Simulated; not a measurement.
Method: DFT PBE, scalar-relativistic, plane waves, PAW. Settings: cutoff 420 eV, Γ-centred meshes spaced at most about 0.3 Å⁻¹, and about 0.25 Å⁻¹ or finer for metals (2π included), Gaussian smearing. No spin polarisation.

Temperature and zero-point effects are left out.

Question: Order these relaxed structures of Al₃Ge₂Ru by energy, lowest first, with the energy over the lowest of them.
A. Space group P4mm (No. 99), tetragonal, a = 3.860 Å, c = 6.785 Å. Around Al on a site of symmetry 4mm lie 1 Ge at 2.64 Å, 4 Ru at 2.81 Å, 4 Al at 2.97 Å and 4 Ge at 3.28 Å; Al on a site of symmetry 2mm has 2 Ru at 2.49 Å, 2 Ge at 2.70 Å, 4 Al at 2.73 Å, 2 Al at 2.97 Å and 2 Ge at 3.32 Å; Ge on its first site has 1 Ru at 2.51 Å, 4 Ge at 2.85 Å and 8 Al at 3.28–3.32 Å; Ru is surrounded by 4 Al at 2.49 Å, 1 Ge at 2.51 Å and 4 Al at 2.81 Å; 1 more site not described.
B. Space group P-6m2 (No. 187), hexagonal, a = 4.573 Å, c = 5.514 Å. Al on its first site is surrounded by 3 Al at 2.64 Å, 2 Ru at 2.76 Å and 6 Ge at 3.00 Å; Al on its second site has 3 Ru at 2.64 Å, 2 Al at 2.76 Å and 6 Ge at 2.96 Å; Ge has 2 Ge at 2.68–2.83 Å, 9 Al at 2.96–3.00 Å and 3 Ru at 2.96 Å; Ru is surrounded by 5 Al at 2.64–2.76 Å and 6 Ge at 2.96 Å; 1 more site not described.
C. Space group P4/mmm (No. 123), tetragonal, a = 3.123 Å, c = 9.935 Å. Al on a site of symmetry 4/mmm is surrounded by 8 Ge at 2.88 Å, 4 Al at 3.12 Å and 2 Al at 3.60 Å; around Al on a site of symmetry 4mm lie 4 Ru at 2.60 Å, 1 Al at 2.74 Å, 4 Ge at 2.82 Å, 4 Al at 3.12 Å and 1 Al at 3.60 Å; Ge has 8 Al at 2.82–2.88 Å, 1 Ru at 3.12 Å, 4 Ge at 3.12 Å and 1 Ge at 3.70 Å; Ru is surrounded by 8 Al at 2.60 Å, 2 Ge at 3.12 Å and 4 Ru at 3.12 Å.

Answer: A (0 meV/atom), C (32 meV/atom), B (323 meV/atom). Counting Ge atoms around Al and Ru (those within 1.25 times the shortest such distance or 1.15 times the sum of covalent radii; a plus sign parts nearer from farther groups; the shortest distance is added where it is long for a bond; a slash parts the counts of unlike sites): A has Al 2+2/1+4, Ru 1; C has Al 4/8 from 2.9 Å, Ru 2; B has Al 6 from 3.0 Å, Ru 6. All come from invented guesses.

Cells relaxed within their symmetry can be saddle points. Some structure types and database cells were kept out of the candidates from the start, so a known form may be missing.
